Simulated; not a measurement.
**Structure search: one PSBr₂ candidate**

Method: DFT PBE+D3(BJ), scalar-relativistic, plane waves, PAW. Cutoff 420 eV, Gaussian smearing, Γ-centred meshes. Cell and atoms relax first on a coarse mesh and then on a finer one. In between, the cell is made exact in the group found at 0.06 Å. In metals the finer mesh still leaves noise of several meV/atom or more. The steps can't lower the symmetry of their start. No spin polarisation.

Recipe of this trial structure of PSBr₂: random cell by space group and Wyckoff sites (P4/mmm, No. 123). Its size is a rough estimate.

```yaml
crystal:
  lattice:
    - [6.16449, 0.00000, 0.00000]
    - [0.00000, 6.16449, 0.00000]
    - [0.00000, 0.00000, 7.15737]
  atoms:
    - { symbol: P, position: [0.00000, 0.00000, 0.50000] }
    - { symbol: P, position: [0.00000, 0.00000, 0.00000] }
    - { symbol: S, position: [0.50000, 0.50000, 0.24321] }
    - { symbol: S, position: [0.50000, 0.50000, 0.75679] }
    - { symbol: Br, position: [0.73090, 0.00000, 0.00000] }
    - { symbol: Br, position: [0.26910, 0.00000, 0.00000] }
    - { symbol: Br, position: [0.00000, 0.26910, 0.00000] }
    - { symbol: Br, position: [0.00000, 0.73090, 0.00000] }
```

Energies over the elements count from the elements' standard structures at the same level, with no fitted energy shifts. The references include black phosphorus and crystalline Br.

Task: Which structure results?

Result: The symmetry stays P4/mmm (No. 123). The volume per atom shrinks by 2.0 %, from 34.0 to 33.3 Å³. The shortest distance goes from 1.66 Å (P–Br) to 1.91 Å (S–S). The ratio c/a of the conventional cell changes by a factor of 0.49. The energy falls by about 4.5 eV/atom (the start's value is from the coarse mesh). Conventional cell: a = 7.766 Å, c = 4.420 Å. P on its first site is surrounded by 2 P at 2.21 Å; P on its second site is surrounded by 2 P at 2.21 Å and 4 Br at 2.47 Å; around S lies 1 S at 1.91 Å; around Br lie 1 P at 2.47 Å and 1 Br at 2.82 Å.

```cif
data_structure
_symmetry_space_group_name_H-M 'P 1'
_symmetry_Int_Tables_number 1
_cell_length_a 7.7656
_cell_length_b 7.7656
_cell_length_c 4.4204
_cell_angle_alpha 90.000
_cell_angle_beta 90.000
_cell_angle_gamma 90.000
_cell_volume 266.57
loop_
_atom_site_label
_atom_site_type_symbol
_atom_site_fract_x
_atom_site_fract_y
_atom_site_fract_z
_atom_site_occupancy
P1 P 0.00000 0.00000 0.50000 1
P2 P 0.00000 0.00000 0.00000 1
S1 S 0.50000 0.50000 0.21549 1
S2 S 0.50000 0.50000 0.78451 1
Br1 Br 0.68187 0.00000 0.00000 1
Br2 Br 0.31813 0.00000 0.00000 1
Br3 Br 0.00000 0.31813 0.00000 1
Br4 Br 0.00000 0.68187 0.00000 1
```

Task: How does it come out in energy, and is it a metal?

Result: The energy over the elements is +0.40 eV/atom. The gap on the 6×6×8 mesh of the 8-atom cell is 0 eV (a metal).

A positive value: parting into the elements would lower its energy.

The last run used Gaussian smearing of 0.10 eV. The cell is a metal run without spin; a magnetic state may lie lower. A structure relaxed within its symmetry needn't be a true minimum. Another cell of PSBr2 relaxed alike, in P4/nmm, lies 262 meV/atom lower, so this cell isn't the stable form at this level.

Wall time of the runs with 8 atoms in the input, where recorded: PBE+D3(BJ) single point, 16 s; PBE+D3(BJ) cell relaxation (3 runs), 2.8 to 3.9 min each. They ran on one thread of Intel Xeon at 2.7 GHz. Launch command: `dft run input.yaml --threads 1 --pin off --max-ram 2560MiB --backend cpu --events-out ev --progress --plain --runs-dir out`. This isn't a like-for-like benchmark. The hosts were shared, and the program was a development build.
